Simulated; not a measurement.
Structure: an ordered 8-atom cell of Sc₃InN₄ on the wurtzite lattice (Imm2) (no longer in that coordination), at its r2SCAN minimum. It is orthorhombic, Imm2 (No. 44); conventional cell a = 3.722 Å, b = 9.128 Å, c = 6.456 Å, 13.71 Å³ an atom. In is surrounded by 5 N at 2.17–2.36 Å; Sc is surrounded by 5 N at 2.15–2.29 Å; N is surrounded by 4 Sc at 2.15–2.21 Å and 1 In at 2.36 Å; N is surrounded by 4 Sc at 2.13–2.29 Å and 1 In at 2.17 Å; Sc is surrounded by 5 N at 2.12–2.21 Å; N is surrounded by 3 Sc at 2.12–2.28 Å and 2 In at 2.18 Å.

```xyz
8
Lattice="5.5445 -1.8608 -0.7135 5.5445 1.8608 -0.7135 -3.0248 0.0000 5.7039" Properties=species:S:1:pos:R:3 pbc="T T T"
In   10.3257    0.0000    0.6213
Sc    0.2547    0.0000    5.0058
N     8.2500    0.0000   -0.4997
N    -1.7809    0.0000    3.9672
Sc    3.2794    0.0000    4.1666
Sc    7.3065    0.0000    1.4376
N     1.3290    0.0000    3.1379
N     5.3087    0.0000    0.3400
```

4 runs of a PAW code on this cell differ in the functional (and in the settings that go with it). Levels are in eV from each run's valence top; v1 is the last filled band, c1 the first empty one.

Run A, mean stress -1.1 GPa (compression positive):
```
point     v4     v3     v2     v1    c1    c2
    Γ  -1.84  -1.68  -1.36   0.00  2.74  4.27
    X  -2.21  -1.78  -1.49  -0.90  3.66  3.73
   F₀  -2.10  -1.45  -1.24  -0.90  2.78  3.24
   Λ₀  -2.07  -1.73  -1.25  -1.00  3.81  3.87
```

Run B, mean stress -1.2 GPa (compression positive):
```
point     v4     v3     v2     v1    c1    c2
    Γ  -1.87  -1.72  -1.39   0.00  3.41  4.98
    X  -2.25  -1.82  -1.52  -0.93  4.37  4.45
   F₀  -2.14  -1.49  -1.28  -0.92  3.48  3.95
   Λ₀  -2.11  -1.77  -1.28  -1.02  4.54  4.58
```

Run C, mean stress +2.4 GPa (compression positive):
```
point     v4     v3     v2     v1    c1    c2
    Γ  -1.73  -1.50  -1.27   0.00  1.70  3.00
    X  -2.05  -1.62  -1.30  -0.85  2.39  2.50
   F₀  -1.90  -1.23  -1.19  -0.81  1.61  2.09
   Λ₀  -1.87  -1.59  -1.11  -0.94  2.46  2.68
```

Run D, mean stress 0.0 GPa (compression positive):
```
point     v4     v3     v2     v1    c1    c2
    Γ  -1.76  -1.53  -1.28   0.00  2.10  3.44
    X  -2.07  -1.63  -1.32  -0.86  2.81  2.91
   F₀  -1.94  -1.27  -1.19  -0.83  1.99  2.45
   Λ₀  -1.91  -1.60  -1.12  -0.95  2.88  3.10
```

**Question.** Match the runs to PBE, r2SCAN, HSE06, PBE0.

**Answer.** A is HSE06, B is PBE0, C is PBE, D is r2SCAN. In order of the gap: PBE 1.50, r2SCAN 1.88, HSE06 2.65, PBE0 3.35 eV. The stress vanishes for r2SCAN, which relaxed the cell.

Values at 0 K without nuclear motion; spin polarisation is off, and the phase may be a hypothetical one.

Spin-orbit coupling is left out, which matters wherever the heavy atoms make up the band edges.

The program warns that its thresholds are loose for a hybrid's stress.

The meshes of the hybrids are coarse, so their gaps aren't converged to the digits shown.

Wall times with 8 atoms in the input: PBE band structure, 19 s; r2SCAN single point, 30 s; r2SCAN relaxation, 56 s; PBE relaxation, 64 s; HSE06 single point, 2.1 min; PBE0 single point, 2.1 min. They ran on 4 threads of Arm Neoverse V2. Launch command: `dft run input.yaml --threads 4 --pin off --max-ram 6451MiB --backend cpu --events-out ev --progress --plain --runs-dir out`. This isn't a like-for-like benchmark. The hosts were shared, so the times are rough. The program was a development build.
